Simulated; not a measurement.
Cr started on a Be site in zincblende BeSe, 64 atoms, charge −1

Level of theory: DFT, PBEsol, PAW, plane waves.

Command:

```sh
dft run in.yaml --threads 8 --pin off --max-ram 118750MiB --runs-dir r --events-out ev --progress --plain --backend cuda --devices 0, --max-vram 170GiB
```

The input less its lattice and atoms (starting moments on atoms near the defect: 5 μB in all):

```yaml
crystal:
  symmetry: { detect: false }
kpoints:
  mp_grid: { grid: [1, 1, 1], shift: [0.25, 0.25, 0.25] }
hamiltonian:
  xc: pbesol
total_charge: -1
magnetization:
  spin_polarized: true
scf:
  occupations: { method: fermi_dirac, width: 0.01 }
relax:
  f_tol: 0.03
  max_steps: 80
  escape_saddle: false
  adjacent_minimum: "off"
output:
  forces: true
  eigenvalues: true
  populations: true
  charged_corrections: { epsilon: 7 }
```

Start:

```xyz
64
Lattice="10.2576 0.0000 0.0000 0.0000 10.2576 0.0000 0.0000 0.0000 10.2576" Properties=species:S:1:pos:R:3 pbc="T T T"
Be   10.2417    0.0197   10.2137
Be   10.2560    0.0044    5.1488
Be    0.0255    5.1056   10.2259
Be   10.2571    5.0969    5.1700
Be    5.1406   10.2575   10.2476
Be    5.1109    0.0023    5.1425
Be    5.1127    5.0910    0.0262
Be    2.5353    2.5428   10.2186
Be    2.5393    2.5776    5.1442
Be    2.5480    7.7053    0.0030
Be    2.5447    7.6786    5.1239
Be    7.6954    2.5442   10.2471
Be    7.6963    2.5755    5.1125
Be    7.7151    7.6809   10.2401
Be    7.7183    7.6631    5.1043
Be    2.5591   10.2464    2.5959
Be    2.5579   10.2549    7.6820
Be    2.5432    5.1467    2.5761
Be    2.5628    5.1299    7.7131
Be    7.6791   10.2372    2.5682
Be    7.6642    0.0129    7.7211
Be    7.6627    5.1324    2.5970
Be    7.6974    5.1345    7.7035
Be   10.2412    2.5530    2.5556
Be   10.2475    2.5547    7.6929
Be   10.2311    7.6969    2.5992
Be   10.2163    7.6904    7.6933
Be    5.1019    2.5614    2.5815
Be    5.1222    2.5323    7.6879
Be    5.1441    7.6857    2.5675
Be    5.1229    7.6770    7.7151
Cr    5.1343    5.1346    5.1454
Se    1.2919    1.2753    1.2916
Se    1.3119    1.2828    6.4021
Se    1.2877    6.4162    1.2690
Se    1.2530    6.4270    6.4019
Se    6.4103    1.2913    1.2899
Se    6.4236    1.2608    6.3905
Se    6.4140    6.4419    1.3036
Se    6.4156    6.4248    6.3886
Se    3.8135    3.8453    1.2264
Se    3.8121    3.8367    6.3764
Se    3.8447    8.9749    1.2838
Se    3.8452    8.9666    6.4303
Se    8.9852    3.8569    1.2941
Se    8.9723    3.8579    6.4104
Se    8.9747    8.9631    1.2747
Se    8.9976    8.9752    6.3864
Se    3.8662    1.2507    3.8807
Se    3.8385    1.2922    8.9190
Se    3.8327    6.4592    3.8320
Se    3.8200    6.3908    9.0021
Se    8.9638    1.2753    3.8414
Se    8.9691    1.3021    8.9694
Se    8.9653    6.4149    3.8291
Se    8.9353    6.4184    8.9950
Se    1.2575    3.8095    3.8314
Se    1.2398    3.8619    8.9920
Se    1.2898    9.0364    3.8740
Se    1.2973    8.9297    8.9892
Se    6.4485    3.8299    3.8398
Se    6.4240    3.8286    9.0261
Se    6.3789    8.9625    3.8913
Se    6.4174    8.9620    8.9864
```

Steps:

```csv
step,energy less the first (eV),largest force component (eV/Å)
start,0.000,2.213
1,-1.220,0.522
2,-1.347,0.038
3,-1.348,0.012
```

A structure on the way, about -1.22 eV from the start:

```
Be Cr Se
1.0
    10.25764    0.00000    0.00000
     0.00000   10.25764    0.00000
     0.00000    0.00000   10.25764
Be Cr Se
31 1 32
Direct
  0.99903 0.00042 0.00051
  0.99975 0.99772 0.50051
  0.00144 0.49828 0.99941
  0.99956 0.49842 0.50257
  0.50020 0.99848 0.00053
  0.49932 0.00050 0.49801
  0.49808 0.49707 0.00074
  0.25017 0.25130 0.00256
  0.24550 0.24678 0.50447
  0.24781 0.75046 0.99808
  0.24699 0.75114 0.49795
  0.74854 0.25026 0.99745
  0.75170 0.24724 0.49718
  0.75039 0.74752 0.99960
  0.75176 0.75162 0.50074
  0.24870 0.99890 0.25068
  0.25004 0.99976 0.74927
  0.24568 0.50225 0.24792
  0.24881 0.49935 0.75388
  0.74952 0.99999 0.24970
  0.74718 0.00085 0.74983
  0.75129 0.49863 0.24856
  0.75272 0.50169 0.75237
  0.00057 0.25109 0.25022
  0.99743 0.24979 0.75151
  0.99570 0.74903 0.24974
  0.00004 0.74987 0.74869
  0.50251 0.24578 0.24870
  0.49534 0.24505 0.75348
  0.49821 0.75088 0.24682
  0.50132 0.75328 0.75085
  0.49982 0.49982 0.50277
  0.12543 0.12571 0.12563
  0.12086 0.12272 0.62819
  0.12245 0.62724 0.12336
  0.12551 0.62431 0.62471
  0.62680 0.12273 0.12183
  0.62350 0.12566 0.62511
  0.62363 0.62421 0.12582
  0.63400 0.63348 0.63428
  0.37650 0.37502 0.12810
  0.36445 0.36556 0.63423
  0.37241 0.87627 0.12254
  0.37468 0.87583 0.62455
  0.87693 0.37337 0.12312
  0.87420 0.37456 0.62509
  0.87290 0.87500 0.12450
  0.87676 0.87684 0.62688
  0.37471 0.12518 0.37501
  0.37215 0.12288 0.87847
  0.36502 0.63358 0.36567
  0.37625 0.62583 0.87428
  0.87794 0.12299 0.37387
  0.87425 0.12379 0.87570
  0.87381 0.62553 0.37586
  0.87695 0.62634 0.87677
  0.12554 0.37434 0.37660
  0.12262 0.37418 0.87775
  0.12235 0.87612 0.37274
  0.12438 0.87592 0.87513
  0.63434 0.36630 0.36612
  0.62402 0.37495 0.87392
  0.62449 0.87476 0.37362
  0.62650 0.87631 0.87716
```

End:

```xyz
64
Lattice="10.2576 0.0000 0.0000 0.0000 10.2576 0.0000 0.0000 0.0000 10.2576" Properties=species:S:1:pos:R:3 pbc="T T T"
Be   10.2502   10.2522    0.0001
Be   10.2498   10.2523    5.1319
Be   10.2496    5.1262    0.0004
Be   10.2498    5.1237    5.1283
Be    5.1241   10.2525   10.2575
Be    5.1211   10.2527    5.1292
Be    5.1213    5.1236   10.2575
Be    2.5597    2.5638    0.0036
Be    2.5370    2.5397    5.1446
Be    2.5585    7.6845   10.2546
Be    2.5361    7.7082    5.1113
Be    7.6823    2.5619   10.2548
Be    7.7047    2.5393    5.1117
Be    7.6819    7.6849    0.0013
Be    7.7047    7.7081    5.1451
Be    2.5605   10.2571    2.5674
Be    2.5581   10.2506    7.6903
Be    2.5381    5.1404    2.5460
Be    2.5351    5.1075    7.7124
Be    7.6821   10.2508    2.5665
Be    7.6817   10.2543    7.6896
Be    7.7047    5.1077    2.5439
Be    7.7042    5.1416    7.7119
Be   10.2529    2.5627    2.5678
Be   10.2463    2.5618    7.6901
Be   10.2473    7.6858    2.5662
Be   10.2504    7.6844    7.6895
Be    5.1374    2.5408    2.5456
Be    5.1031    2.5382    7.7135
Be    5.1032    7.7082    2.5437
Be    5.1377    7.7076    7.7118
Cr    5.1300    5.1313    5.1419
Se    1.2790    1.2824    1.2873
Se    1.2563    1.2598    6.4177
Se    1.2564    6.4125    1.2647
Se    1.2798    6.4090    6.4135
Se    6.4092    1.2600    1.2649
Se    6.4055    1.2831    6.4139
Se    6.4058    6.4092    1.2878
Se    6.5334    6.5369    6.5407
Se    3.8444    3.8472    1.2890
Se    3.7188    3.7218    6.5324
Se    3.8395    8.9951    1.2656
Se    3.8421    8.9722    6.4134
Se    8.9917    3.8426    1.2657
Se    8.9688    3.8455    6.4130
Se    8.9696    8.9726    1.2862
Se    8.9904    8.9935    6.4168
Se    3.8448    1.2836    3.8523
Se    3.8394    1.2602    9.0006
Se    3.7219    6.5252    3.7297
Se    3.8427    6.4080    8.9766
Se    8.9923    1.2605    3.8479
Se    8.9694    1.2809    8.9777
Se    8.9690    6.4084    3.8502
Se    8.9905    6.4114    8.9988
Se    1.2807    3.8472    3.8521
Se    1.2573    3.8424    9.0000
Se    1.2576    8.9952    3.8474
Se    1.2775    8.9719    8.9775
Se    6.5230    3.7239    3.7287
Se    6.4049    3.8454    8.9765
Se    6.4050    8.9723    3.8498
Se    6.4086    8.9935    8.9984
```

The calculation finished and met its thresholds.

Time: 5.4 s of wall time on one NVIDIA GB200 with 8 processor threads, on a host shared with other runs; peak host memory 2.1 GiB.

(1) How much energy did the relaxation gain, and which atom moved most?

The moment started at 5 μB and ended at 5.0 μB; no other spin state is shown. The one k point has no symmetry partners, which can distort the end along one axis.

## Answers

(1) 1.35 eV in 3 steps, from a start with small random displacements; atom 40 (Se) moved 0.22 Å, the median atom 0.04 Å (drift of the whole cell removed).
